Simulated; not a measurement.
VAgO3 — ¹⁷O NMR of the central transition

Cell: an entry of the Crystallography Open Database (COD), ions relaxed with PBE at fixed cell.

```
V Ag O
1.0
     5.21850   -4.94850    0.00000
     5.21850    4.94850    0.00000
    -0.93113    0.00000    5.45307
V Ag O
4 4 12
Direct
  0.88920 0.72072 0.21717
  0.27928 0.11080 0.28283
  0.11080 0.27928 0.78283
  0.72072 0.88920 0.71717
  0.77172 0.22828 0.25000
  0.22828 0.77172 0.75000
  0.40916 0.59084 0.25000
  0.59084 0.40916 0.75000
  0.09447 0.64193 0.34325
  0.35807 0.90553 0.15675
  0.90553 0.35807 0.65675
  0.64193 0.09447 0.84325
  0.73323 0.55100 0.17000
  0.44900 0.26677 0.33000
  0.26677 0.44900 0.83000
  0.55100 0.73323 0.67000
  0.80340 0.91105 0.42588
  0.08895 0.19660 0.07412
  0.19660 0.08895 0.57412
  0.91105 0.80340 0.92588
```

Atom numbers follow the list; atoms alike are taken as one site, whose name carries the number of the first.

The numbers come from a DFT calculation (r2SCAN, plane waves and PAW, scalar-relativistic, 500 eV cutoff, Γ-centred 4×4×5 k-points, Fermi–Dirac smearing 0.02 eV).

¹⁷O has I = 5/2 and Q = -25.58 mb (Pyykkö 2018); at 18.8 T its Larmor frequency is ν₀ = 108.6 MHz. Only the quadrupole interaction is simulated: positions count from each site's isotropic chemical shift, and J coupling is left out, as are shift anisotropy and dipolar coupling, which fast spinning averages.

Q: What does the ¹⁷O spectrum (fast magic-angle spinning) show for each site?

A: 

```
site                                     first shell  C_Q (MHz)     η  P_Q (MHz)  δ_QIS (ppm)  breadth (kHz)
  O9         1 V at 1.66 Å; also 2 Ag at 2.38–2.43 Å       2.67  0.04       2.67        -3.62          0.855
 O13         1 V at 1.68 Å; also 3 Ag at 2.41–2.54 Å       1.90  0.21       1.91        -1.87          0.458
 O17  2 V at 1.81 Å, angle 126°; also 1 Ag at 2.58 Å       2.42  0.45       2.50        -3.18          0.800
```

δ_QIS = −(ν_Q²/30ν₀²)[I(I+1) − 3/4](1 + η²/3) × 10⁶ ppm with ν_Q = 3|C_Q|/[2I(2I−1)]; it falls as 1/B₀² in ppm, and the breadth as 1/B₀ in kHz.

At O17 V_zz stands upright on the plane of its two bonds (within 11°).

The largest force is 0.5 eV/Å, so the atoms aren't at the calculated equilibrium and relaxing them would move these values.

Hardware: 1 thread of AMD EPYC 7R13 Processor (Zen 3) (x86_64; 16 cores open to the job, memory cap 3.0 GiB, no GPU), a shared host with a load of 0.5 a core. Wall time 2.2 min, CPU time 2.2 min, peak memory 1.6 GiB.
